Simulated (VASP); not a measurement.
Input of a VASP 6.6.1 run:

Contents of INCAR:

```
SYSTEM = GeSe2
  ALGO = Fast
  EDIFF = 1E-6
  ENCUT = 520
  GGA = PE
  ISIF = 2
  ISMEAR = 0
  LASPH = .True.
  LCHARG = .False.
  LREAL = .False.
  LWAVE = .False.
  NBANDS = 35
  NELM = 100
  PREC = Accurate
  SIGMA = 0.1
```

Contents of KPOINTS:

```
k-points
0
Gamma
  4 4 4
  0 0 0
```

File POSCAR:

```
GeSe2
1.0
    3.7202536572      2.1478894523      6.3280947359
   -3.7202536572      2.1478894523      6.3280947359
    0.0000000000     -4.2957788989      6.3280947378
Ge Se
2 4
Direct
    0.0065165394      0.0065165394      0.0065165394
    0.2725993509      0.2725993509      0.2725993509
    0.1269537148      0.1269537148      0.1269537148
    0.0738361713      0.6201308023      0.0738361713
    0.6201308023      0.0738361713      0.0738361713
    0.0738361713      0.0738361713      0.6201308023
```

Potentials or basis: VASP PAW PBE potentials, release 64 (Ge_d, Se).

Launch:

```console
$ cat potpaw_PBE.64/Ge_d/POTCAR potpaw_PBE.64/Se/POTCAR > POTCAR
$ mpirun -np 1 vasp_std > vasp.out
```

Problem. Predict the pressure.

Solution. 0.2 GPa.

Problem. Estimate the band gap on the k mesh.

Solution. 0.01 eV, indirect (least direct gap 0.05 eV).

Forces on the atoms (eV/Å):
```
Ge   0.000  0.000 -0.009
Ge   0.000  0.000  0.000
Se   0.000  0.000  0.005
Se  -0.002  0.001  0.001
Se   0.002  0.001  0.001
Se   0.000 -0.003  0.001
```

A k mesh can miss the band edges.

Cost: the PBE single point behind this (6 atoms in its input) took 3.9 min of wall time on one MPI rank of Intel Xeon Platinum 8375C (Ice Lake). The host was shared, so the time is rough.
